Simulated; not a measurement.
**Structure search: one Zn3In4O candidate**

Level of theory: DFT PBE, scalar-relativistic, plane waves, PAW. Cutoff 420 eV, Gaussian smearing, Γ-centred meshes. Cell and atoms relax first on a coarse mesh, the cell is then made exact in the group found at 0.06 to 0.08 Å, and last on a converged mesh; the steps can't lower the symmetry of their start. No spin polarisation.

This trial cell of Zn3In4O was written down by chemical analogy (P3m1, No. 156). Its size is a guess.

```yaml
crystal:
  lattice:
    - [3.25000, 0.00000, 0.00000]
    - [-1.62500, 2.81458, 0.00000]
    - [0.00000, 0.00000, 16.20000]
  atoms:
    - { symbol: Zn, position: [0.33333, 0.66667, 0.96300] }
    - { symbol: Zn, position: [0.00000, 0.00000, 0.12300] }
    - { symbol: Zn, position: [0.00000, 0.00000, 0.84000] }
    - { symbol: In, position: [0.66667, 0.33333, 0.71600] }
    - { symbol: In, position: [0.33333, 0.66667, 0.25300] }
    - { symbol: In, position: [0.00000, 0.00000, 0.56200] }
    - { symbol: In, position: [0.66667, 0.33333, 0.40700] }
    - { symbol: O, position: [0.00000, 0.00000, 0.00000] }
```

Energies over the elements count from the elements' standard structures at the same level (O₂ as a molecule), with no fitted energy shifts.

Task: What does it relax into?

Result: The symmetry stays P3m1 (No. 156). The volume per atom grows by 12.9 %, from 18.5 to 20.9 Å³. The shortest distance goes from 1.97 Å (Zn–O) to 1.95 Å (Zn–O). Conventional cell: a = 3.281 Å, c = 17.946 Å. Zn on its first site is surrounded by 3 O at 2.06 Å and 3 Zn at 2.79 Å; around Zn on its second site lie 1 O at 1.95 Å and 3 In at 2.92 Å; Zn on its third site has 3 Zn at 2.79 Å, 1 O at 2.86 Å, 3 In at 3.03 Å and 6 Zn at 3.28 Å; around In on its first site lie 3 Zn at 3.03 Å and 9 In at 3.28–3.43 Å; O has 4 Zn at 1.95–2.06 Å and 1 Zn at 2.86 Å; 3 more sites not described.

```cif
data_structure
_symmetry_space_group_name_H-M 'P 1'
_symmetry_Int_Tables_number 1
_cell_length_a 3.2810
_cell_length_b 3.2810
_cell_length_c 17.9460
_cell_angle_alpha 90.000
_cell_angle_beta 90.000
_cell_angle_gamma 120.000
_cell_volume 167.31
loop_
_atom_site_label
_atom_site_type_symbol
_atom_site_fract_x
_atom_site_fract_y
_atom_site_fract_z
_atom_site_occupancy
Zn1 Zn 0.33333 0.66667 0.96476 1
Zn2 Zn 0.00000 0.00000 0.11868 1
Zn3 Zn 0.00000 0.00000 0.85058 1
In1 In 0.66667 0.33333 0.71861 1
In2 In 0.33333 0.66667 0.24233 1
In3 In 0.00000 0.00000 0.55959 1
In4 In 0.66667 0.33333 0.39935 1
O1 O 0.00000 0.00000 0.01011 1
```

Task: How does it come out in energy, and is it a metal?

Result: The energy over the elements is −0.22 eV/atom and the gap on the 12×12×2 mesh of the 8-atom cell is 0 eV (a metal).

It lies below the elements, which doesn't yet make it stable against other compounds or structures.

The last run used Gaussian smearing of 0.10 eV. A later test with randomly moved atoms came back to the same energy, though modes that don't fit the test's cell weren't probed.

Wall-clock times with 8 atoms in the input, where recorded: PBE single point (2 runs), 13 s each; PBE cell relaxation (2 runs), 30 s to 2 min each. They ran on one thread of Intel Xeon 6975P-C (Granite Rapids). Launch command: `dft run input.yaml --threads 1 --pin off --max-ram 2560MiB --backend cpu --events-out ev --progress --plain --runs-dir out`. The times give a sense of scale, and aren't a controlled comparison. The hosts were shared with other jobs. The program was a development build.
